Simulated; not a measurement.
# Structure search for Ge2RuW4

Computed with an electronic-structure code, DFT PBE, scalar-relativistic, plane waves, PAW. Settings: cutoff 420 eV, Γ-centred meshes spaced at most about 0.3 Å⁻¹, and about 0.25 Å⁻¹ or finer for metals (2π included), Gaussian smearing. No spin polarisation.

Formation energies are uncorrected and refer to the elements' standard structures at the same level.

Temperature and zero-point effects are left out. Only the structures computed here compete, so a lower one can exist. These runs have no spin–orbit coupling, which can matter for W.

Invented guesses were relaxed alike, and ends that match in structure were merged. ΔE counts from the first row. Coordination counts Ru or W atoms around Ge (for each partner element, those within 1.25 times its shortest distance or 1.15 times the sum of covalent radii, where it is the nearest in units of that sum or under 1.3). The ends were matched against large subsets of the Crystallography Open Database and the Materials Project, so a missing match doesn't prove that a structure is unreported.

```
#                         reached from  type and space group  atoms  Å³/atom  coordination  ΔE (meV/atom)  gap on mesh (eV)  in databases
1  a cell proposed by chemical analogy        R-3m (No. 166)      7     15.4         Ge 11              0              0.00      no match
2  a cell proposed by chemical analogy         Cmmm (No. 65)      7     15.3         Ge 10            121              0.00      no match
3                Ce2CdSb4 type (P-4m2)       P-4m2 (No. 115)      7     16.6         Ge 12            132              0.00      no match
```

The lowest: Space group R-3m (No. 166), trigonal, a = 4.394 Å, c = 19.294 Å. Ge is surrounded by 3 Ru at 2.70 Å, 5 W at 2.71–2.80 Å, 3 W at 3.13 Å and 3 Ge at 3.14 Å; Ru has 6 Ge at 2.70 Å, 2 W at 2.76 Å and 6 W at 3.16 Å; around W on its first site lie 4 W at 2.67–2.69 Å, 4 Ge at 2.71–2.80 Å, 3 W at 3.11 Å and 3 Ru at 3.16 Å; W on its second site has 6 W at 2.69–2.70 Å, 1 Ge at 2.75 Å, 1 Ru at 2.76 Å, 3 W at 3.11 Å and 3 Ge at 3.13 Å. Its energy over the elements is +0.12 eV/atom. The separate elements lie lower, so it is unstable against them. An observed structure of this formula, if there is one, may be missing.

```yaml
crystal:
  lattice:
    - [2.19717, 1.26853, 6.43120]
    - [-2.19717, 1.26853, 6.43120]
    - [0.00000, -2.53707, 6.43120]
  atoms:
    - { symbol: Ge, position: [0.28552, 0.28552, 0.28552] }
    - { symbol: Ge, position: [0.71448, 0.71448, 0.71448] }
    - { symbol: Ru, position: [0.00000, 0.00000, 0.00000] }
    - { symbol: W, position: [0.56926, 0.56926, 0.56926] }
    - { symbol: W, position: [0.14305, 0.14305, 0.14305] }
    - { symbol: W, position: [0.85695, 0.85695, 0.85695] }
    - { symbol: W, position: [0.43074, 0.43074, 0.43074] }
```

The second: Space group Cmmm (No. 65), orthorhombic, a = 5.047 Å, b = 8.296 Å, c = 5.116 Å. Around Ge lie 2 Ru at 2.43 Å, 2 Ge at 2.52 Å and 8 W at 2.77–2.93 Å; around Ru lie 4 Ge at 2.43 Å and 8 W at 2.85–2.91 Å; around W on a site of symmetry mm2 lie 1 W at 2.45 Å, 1 W at 2.66 Å, 4 Ge at 2.77 Å, 2 Ru at 2.85 Å and 6 W at 3.02–3.13 Å; around W on a site of symmetry m2m lie 9 W at 2.77–3.13 Å, 2 Ru at 2.91 Å and 4 Ge at 2.93 Å. Counting Ru or W atoms around Ge, the first has Ge 11 and the second has Ge 10. The second holds Ge–Ge chains (shortest 2.52 Å); in the first the shortest Ge–Ge distance is 3.14 Å. Cells relaxed within their symmetry can be saddle points.

```yaml
crystal:
  lattice:
    - [2.52358, -4.14814, 0.00000]
    - [2.52358, 4.14814, 0.00000]
    - [0.00000, 0.00000, 5.11577]
  atoms:
    - { symbol: Ge, position: [0.50000, 0.00000, 0.00000] }
    - { symbol: Ge, position: [0.00000, 0.50000, 0.00000] }
    - { symbol: Ru, position: [0.50000, 0.50000, 0.00000] }
    - { symbol: W, position: [0.00000, 0.00000, 0.73975] }
    - { symbol: W, position: [0.00000, 0.00000, 0.26025] }
    - { symbol: W, position: [0.33300, 0.66700, 0.50000] }
    - { symbol: W, position: [0.66700, 0.33300, 0.50000] }
```

Some candidate types were left out of the draw beforehand, so a known form may be missing.
